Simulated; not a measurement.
AgAu:

```xyz
2
Lattice="3.0574 0.0000 0.0000 0.0000 3.0574 0.0000 0.0000 0.0000 4.2953" Properties=species:S:1:pos:R:3 pbc="T T T"
Ag    0.0000    0.0000    0.0000
Au    1.5287    1.5287    2.1476
```

The cell was built by a generator and needn't be a form met in nature.

| Property | Result |
| --- | --- |
| Program | unnamed code |
| Task | single point |
| Functional | PBE |
| Potentials or basis | all-electron LAPW, scalar-relativistic |
| Cutoff | 217 eV (chosen from the basis error) |
| Basis error allowed | 0.001 eV/atom |
| k mesh | 9 × 9 × 6 |
| Occupations | fermi-dirac, width 0.05 eV |
| Spin | no spin polarisation |

On this cell: pressure -9.5 GPa; largest force under 0.003 eV/Å; band gap on the k mesh none (metal or under the smearing width).

The same run follows on a disturbed copy (atoms moved at random, drawn with an rms of 0.05 Å):

```
Ag Au
1.0
     3.05738    0.00000    0.00000
     0.00000    3.05738    0.00000
     0.00000    0.00000    4.29529
Ag Au
1 1
Direct
  0.00861 0.99692 0.99312
  0.49402 0.50329 0.49991
```

What does the disturbed cell give?

The energy (extrapolated to zero smearing) moves by +1.2 meV/atom; pressure -9.4 GPa; largest force 0.090 eV/Å; band gap on the k mesh none (metal or under the smearing width).

Forces in eV/Å, atoms in the order of the input:
```
Ag  -0.048  0.021  0.073
Au   0.048 -0.021 -0.073
```

Stress tensor (GPa, compression positive):
```
-9.81 -0.02 -0.05
-0.02 -9.79  0.02
-0.05  0.02 -8.65
```

Cost: of two timed runs behind this (PBE single point; inputs of 2 atoms), the shorter took 11 s of wall time and the longer 63 s, on one thread of Intel Xeon 6975P-C (Granite Rapids). Launch command: `dft run input.yaml --threads 1 --pin off --max-ram 3072MiB --backend cpu --events-out ev --progress --plain --runs-dir out`. The hosts were shared, and the program was a development build.
